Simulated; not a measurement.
Computed with an electronic-structure code, DFT PBE, scalar-relativistic, plane waves, PAW. All cells share a 420 eV cutoff and Γ-centred k meshes spaced at most about 0.3 Å⁻¹ (about 0.25 or finer for metals, 2π included). Spin is collinear in cells that carry moments; the others ran without spin or lost their moments.

All energies are static (0 K, no zero-point motion).

Compare these two cells of ReI₄, each relaxed at this level.

A. (parallel moments up to 0.5 μB)

```cif
data_structure
_symmetry_space_group_name_H-M 'P-43m'
_symmetry_Int_Tables_number 215
_cell_length_a 6.6429
_cell_length_b 6.6429
_cell_length_c 6.6429
_cell_angle_alpha 90.000
_cell_angle_beta 90.000
_cell_angle_gamma 90.000
_cell_volume 293.14
loop_
_atom_site_label
_atom_site_type_symbol
_atom_site_symmetry_multiplicity
_atom_site_Wyckoff_symbol
_atom_site_fract_x
_atom_site_fract_y
_atom_site_fract_z
_atom_site_occupancy
Re1 Re 1 a 0.00000 0.00000 0.00000 1
I1 I 4 e 0.22105 0.77895 0.77895 1
```

B. (no moments)

```cif
data_structure
_symmetry_space_group_name_H-M 'Cmmm'
_symmetry_Int_Tables_number 65
_cell_length_a 9.4112
_cell_length_b 9.9182
_cell_length_c 4.0466
_cell_angle_alpha 90.000
_cell_angle_beta 90.000
_cell_angle_gamma 90.000
_cell_volume 377.72
loop_
_atom_site_label
_atom_site_type_symbol
_atom_site_symmetry_multiplicity
_atom_site_Wyckoff_symbol
_atom_site_fract_x
_atom_site_fract_y
_atom_site_fract_z
_atom_site_occupancy
Re1 Re 2 c 0.50000 0.00000 0.50000 1
I1 I 4 h 0.78355 0.00000 0.50000 1
I2 I 4 i 0.50000 0.81572 0.00000 1
```

Question: Which would you expect to be lower, and how large is the difference?

Answer: B is lower, by 101 meV/atom. A has space group P-43m (No. 215), 58.6 Å³/atom and no gap on its mesh; B has space group Cmmm (No. 65), 37.8 Å³/atom and no gap. Counting I atoms around Re (those within 1.25 times the shortest such distance or 1.15 times the sum of covalent radii), A has Re 4 and B has Re 6. Their magnetic states differ too. Even the lower one lies +0.16 eV/atom against the reference forms of the elements (uncorrected), so neither is stable at this level. In A, around Re lie 4 I at 2.54 Å; I is surrounded by 1 Re at 2.54 Å. In B, around Re lie 6 I at 2.67–2.73 Å; I on a site of symmetry 2mm is surrounded by 1 Re at 2.67 Å; I on a site of symmetry m2m is surrounded by 2 Re at 2.73 Å. Both come from invented guesses. The lowest form computed isn't among them: it has space group Cmmm (No. 65), 42.9 Å³/atom and lies 55 meV/atom below the best shown.

No dispersion correction is applied, so the spacing and binding between layers, chains or molecules are poorly described (P-43m, Cmmm), and this can change margins and order among such cells. These runs have no spin–orbit coupling, which can matter for I and Re. In Cmmm an odd number of electrons in the primitive cell allows no gap without spin; a larger cell or a magnetic state could open one. The magnetic state reached may not be the lowest. Cells relaxed within their symmetry can be saddle points. Some types were kept out of the candidates beforehand, so the set may lack a known form.
